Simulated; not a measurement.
Structure search for Sn4AsSe

All numbers below come from DFT PBE, scalar-relativistic, plane waves, PAW. Settings: cutoff 420 eV, Γ-centred meshes spaced at most about 0.3 Å⁻¹, and about 0.25 Å⁻¹ or finer for metals (2π included), Gaussian smearing. No spin polarisation.

Formation energies are uncorrected and refer to the elements' standard structures at the same level. The references include grey tin.

These are static total energies at zero pressure. Only the structures computed here compete, so a lower one can exist. The k mesh leaves some 4 meV/atom of noise in the energy of each metallic cell. In Pm, P4mm at 27.1 Å³/atom, P3m1, P-3m1, P4mm at 27.0 Å³/atom and others an odd number of electrons in the primitive cell allows no gap without spin; a larger cell or a magnetic state could open one. The reference forms of As and Se are held partly by dispersion forces, which this level lacks.

Invented guesses were relaxed alike, and ends that match in structure were merged. ΔE counts from the first row. Coordination counts As or Se atoms around Sn (for each partner element, those within 1.25 times its shortest distance or 1.15 times the sum of covalent radii, where it is the nearest in units of that sum or under 1.3; the shortest distance is added where it exceeds 1.18 times the sum of covalent radii; a slash parts the counts of unlike sites). The ends were matched against large subsets of the Crystallography Open Database and the Materials Project, so a missing match doesn't prove that a structure is unreported.

```
#                                        reached from  type and space group  atoms  Å³/atom           coordination  ΔE (meV/atom)  gap on mesh (eV)  in databases
1  a relaxed cell, shaken at random and relaxed again            Pm (No. 6)      6     28.1  Sn 1/1 from 3.1 Å/3+2              0              0.00      no match
2                                  Ta4SeS type (P4mm)         P4mm (No. 99)      6     27.1                 Sn 1/5              9              0.00      no match
3                 a cell proposed by chemical analogy        P3m1 (No. 156)      6     27.1    Sn 3/3 from 4.3 Å/6             22              0.00      no match
4                 a cell proposed by chemical analogy       P-3m1 (No. 164)      6     27.3                   Sn 3             43              0.00      no match
5                 a cell proposed by chemical analogy         P4mm (No. 99)      6     27.0      Sn 2 from 3.4 Å/5             82              0.00      no match
6                                   YHoC4 type (Cmmm)         Cmmm (No. 65)      6     25.5        Sn 4 from 3.1 Å            110              0.00      no match
7                                         random cell      P4/mmm (No. 123)      6     29.2        Sn 4 from 3.1 Å            126              0.00      no match
```

The lowest: Space group Pm (No. 6), monoclinic, a = 4.525 Å, b = 4.188 Å, c = 8.904 Å, β = 90.1°. Sn on its first site has 1 As at 2.78 Å, 2 Se at 2.83 Å, 1 Sn at 3.24 Å and 2 Se at 3.36 Å; Sn on its second site has 2 As at 2.76 Å, 1 Se at 2.85 Å, 1 Sn at 3.08 Å and 2 As at 3.44 Å; Sn on its third site is surrounded by 1 As at 2.92 Å and 5 Sn at 3.07–3.24 Å; As is surrounded by 4 Sn at 2.76–2.92 Å and 2 Sn at 3.44 Å; around Se lie 3 Sn at 2.83–2.85 Å, 1 Sn at 3.07 Å and 2 Sn at 3.36 Å; 1 more site not described. Its energy over the elements is −0.10 eV/atom. Whether it is stable depends on the other phases of the system, which aren't compared here. An observed structure of this formula, if there is one, may be missing.

```xyz
6
Lattice="4.5248 0.0000 0.0000 0.0000 4.1882 0.0000 -0.0156 0.0000 8.9040" Properties=species:S:1:pos:R:3 pbc="T T T"
Sn    2.4545    2.0941    3.0684
Sn    0.3503    0.0000    5.9113
Sn    2.1119    2.0941    8.7506
Sn    4.3641    0.0000    0.0407
As    2.1521    2.0941    5.8339
Se    4.3572    0.0000    3.1070
```

The second: Space group P4mm (No. 99), tetragonal, a = 4.251 Å, c = 9.004 Å. Sn on its first site has 1 As at 2.79 Å, 4 Se at 3.01 Å and 1 Sn at 3.24 Å; Sn on its second site is surrounded by 1 Se at 2.86 Å, 4 As at 3.01 Å and 1 Sn at 3.10 Å; As has 1 Sn at 2.79 Å and 5 Sn at 2.98–3.01 Å; Se has 6 Sn at 2.86–3.05 Å; 2 more sites not described. Counting As or Se atoms around Sn, the first has Sn 1/1 from 3.1 Å/3+2 and the second has Sn 1/5. Cells relaxed within their symmetry can be saddle points.

```cif
data_structure
_symmetry_space_group_name_H-M 'P4mm'
_symmetry_Int_Tables_number 99
_cell_length_a 4.2510
_cell_length_b 4.2510
_cell_length_c 9.0043
_cell_angle_alpha 90.000
_cell_angle_beta 90.000
_cell_angle_gamma 90.000
_cell_volume 162.72
loop_
_atom_site_label
_atom_site_type_symbol
_atom_site_symmetry_multiplicity
_atom_site_Wyckoff_symbol
_atom_site_fract_x
_atom_site_fract_y
_atom_site_fract_z
_atom_site_occupancy
Sn1 Sn 1 b 0.50000 0.50000 0.34193 1
Sn2 Sn 1 a 0.00000 0.00000 0.66597 1
Sn3 Sn 1 b 0.50000 0.50000 0.98262 1
Sn4 Sn 1 a 0.00000 0.00000 0.00971 1
As1 As 1 b 0.50000 0.50000 0.65189 1
Se1 Se 1 a 0.00000 0.00000 0.34788 1
```

Some structure types and database cells were kept out of the candidates from the start, so a known form may be missing.
